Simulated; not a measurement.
Level of theory: DFT PBE, scalar-relativistic, plane waves, PAW. All cells share a 420 eV cutoff and Γ-centred k meshes spaced at most about 0.3 Å⁻¹ (about 0.25 or finer for metals, 2π included). No spin polarisation.

These are static total energies at zero pressure.

Compare these two cells of AlIn7, each relaxed at this level.

A. Space group P-6m2 (No. 187), hexagonal, a = 6.689 Å, c = 5.452 Å. Around Al lie 12 In at 3.32–3.34 Å; In on a site of symmetry mm2 has 10 In at 3.34–3.35 Å and 2 Al at 3.34 Å; In on a second site of symmetry mm2 has 10 In at 3.27–3.42 Å and 2 Al at 3.32 Å; around In on a site of symmetry -6m2 lie 12 In at 3.34 Å.

B. Space group P-6m2 (No. 187), hexagonal, a = 3.328 Å, c = 22.046 Å. Around Al lie 6 In at 3.11 Å and 6 Al at 3.33 Å; In on a site of symmetry 3m has 3 Al at 3.11 Å and 9 In at 3.33–3.44 Å; around In on a second site of symmetry 3m lie 12 In at 3.33–3.45 Å; In on a third site of symmetry 3m has 12 In at 3.33–3.45 Å; In on a site of symmetry -6m2 is surrounded by 12 In at 3.33–3.44 Å.

Question: Which arrangement of the elements on these sites is preferred, and by what margin?

Answer: B is lower, by 15 meV/atom. The two share one framework of sites and differ in which element sits where. A has Al and In ordered on hcp sites, space group P-6m2 (No. 187), 26.4 Å³/atom and no gap on its mesh; B has Al and In ordered on hcp sites, space group P-6m2 (No. 187), 26.4 Å³/atom and no gap. Counting all near atoms (those within 1.25 times the shortest distance at each site), A and B both have Al 12, In 12. Even the lower one lies +0.06 eV/atom against the reference forms of the elements (uncorrected), so neither is stable at this level. Both come from invented guesses. The lowest form computed isn't among them: it has Al and In ordered on fcc sites, space group P4/nmm (No. 129), 26.1 Å³/atom and lies 27 meV/atom below the best shown.

The k mesh leaves some 4 meV/atom of noise in the energy of each metallic cell.
